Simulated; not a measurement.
Relaxed sheet of Ta2NF2 (a trial structure of the M2XT2 hcp type), cell area A = 7.473 Å²:

```
CELL_PARAMETERS angstrom
2.93753 0.00000 0.00000
-1.46876 2.54397 0.00000
0.00000 0.00000 35.26631
ATOMIC_POSITIONS crystal
Ta 0.33333 0.66667 0.52055
Ta 0.66667 0.33333 0.44354
N 0.00000 0.00000 0.48205
F 0.00000 0.00000 0.56318
F 0.00000 0.00000 0.40091
```

Theory: DFT PBE+D3(BJ), scalar-relativistic, plane waves, PAW. Cutoff 420 eV; k points 15×15×1 on the computed 5-atom cell (Γ-centred); Gaussian smearing, width 0.10 eV; no spin polarisation. The sheet is isolated along c (Coulomb cut-off).

Under strain along x with y held, atoms relaxed, stress positive in compression; ΔE is the free energy at this smearing, of which the stress is the derivative:

```
strain (%)  σxx (N/m)  σyy (N/m)  ΔE (meV/cell) thickness (Å)
        -2      5.171      1.610          24.08          5.777
        +2     -4.781     -1.393          22.79          5.676
```

(1) Which in-plane elastic constants follow from the stresses?

(2) Do the energies agree?

(3) The unstrained thickness between the outer atoms is 5.723 Å. How does it respond?

Spin polarisation was left out, and a magnetic state may lie lower.

Results:

(1) Central differences over Δε = 0.04 give C11 = 248.8 N/m from the stress along the strain and C12 = 75.1 N/m from the stress across it. The sheet is hexagonal, so C22 = C11: Poisson's ratio is C12/C11 = 0.30, Young's modulus (C11² − C12²)/C11 = 226 N/m and the shear modulus (C11 − C12)/2 = 86.9 N/m.

(2) The second difference [ΔE(−ε) + ΔE(+ε)]/(A·ε²) = (24.08 + 22.79) meV/(7.473 Å² × 0.0004) × 16.02 N/m per eV/Å² = 251.2 N/m should equal C11 = 248.8 N/m; they differ by 1.0 %, so the two routes agree. The stress in compression and in tension differ in size because of the third-order constants.

(3) d ln t/dε = (5.676 − 5.777)/(5.723 × 0.04) = -0.44: the sheet thins as it is stretched, as its bonds turn towards the plane.

Wall-clock times with 5 atoms in the input, where recorded: PBE+D3(BJ) cell relaxation, 49 s; PBE+D3(BJ) relaxation (3 runs), 1.8 to 2.5 min each. They ran on one thread (processor not recorded). This isn't a like-for-like benchmark. The program was a development build.
